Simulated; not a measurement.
Level of theory: DFT PBE, scalar-relativistic, plane waves, PAW. All cells share a 420 eV cutoff and Γ-centred k meshes spaced about 0.3 Å⁻¹ or finer (0.25 for metals, 2π included). No spin polarisation.

A search over trial structures of Cd2O gave this relaxed cell.

```cif
data_structure
_symmetry_space_group_name_H-M 'P 1'
_symmetry_Int_Tables_number 1
_cell_length_a 3.3773
_cell_length_b 3.3773
_cell_length_c 10.2360
_cell_angle_alpha 90.000
_cell_angle_beta 90.000
_cell_angle_gamma 120.000
_cell_volume 101.11
loop_
_atom_site_label
_atom_site_type_symbol
_atom_site_fract_x
_atom_site_fract_y
_atom_site_fract_z
_atom_site_occupancy
Cd1 Cd 0.00000 0.00000 0.00000 1
Cd2 Cd 0.33333 0.66667 0.72815 1
Cd3 Cd 0.66667 0.33333 0.27186 1
Cd4 Cd 0.00000 0.00000 0.50000 1
O1 O 0.33333 0.66667 0.13468 1
O2 O 0.66667 0.33333 0.86531 1
```

Question: Does it survive phonon and random-displacement tests?

Answer: As far as tested, yes. The phonons on a 3×3×1 q mesh of the computed 6-atom cell show no imaginary mode. (Phonon run: 12×12×4 k mesh, Gaussian smearing of 0.10 eV.) After random moves of the atoms it relaxes back. The optical modes at Γ run from 43 to 392 cm⁻¹. Cd on a site of symmetry -3m has 6 O at 2.39 Å; Cd on a site of symmetry 3m is surrounded by 3 O at 2.40 Å and 3 Cd at 3.04 Å; Cd on a second site of symmetry -3m has 6 Cd at 3.04 Å and 6 Cd at 3.38 Å; O has 6 Cd at 2.39–2.40 Å.

Phonons of metals hang on the k mesh and the smearing.

Wall-clock times, where recorded: PBE cell relaxation (6 atoms), 59 s on one thread; PBE phonon run, 18 min on 3 threads. They ran on Intel Xeon Platinum 8488C (Sapphire Rapids). Launch command of the longer: `dft run input.yaml --threads 3 --pin off --max-ram 7680MiB --backend cpu --events-out ev --progress --plain --runs-dir out`. Each time covers all that its run computed. The hosts were shared, and the program was a development build.
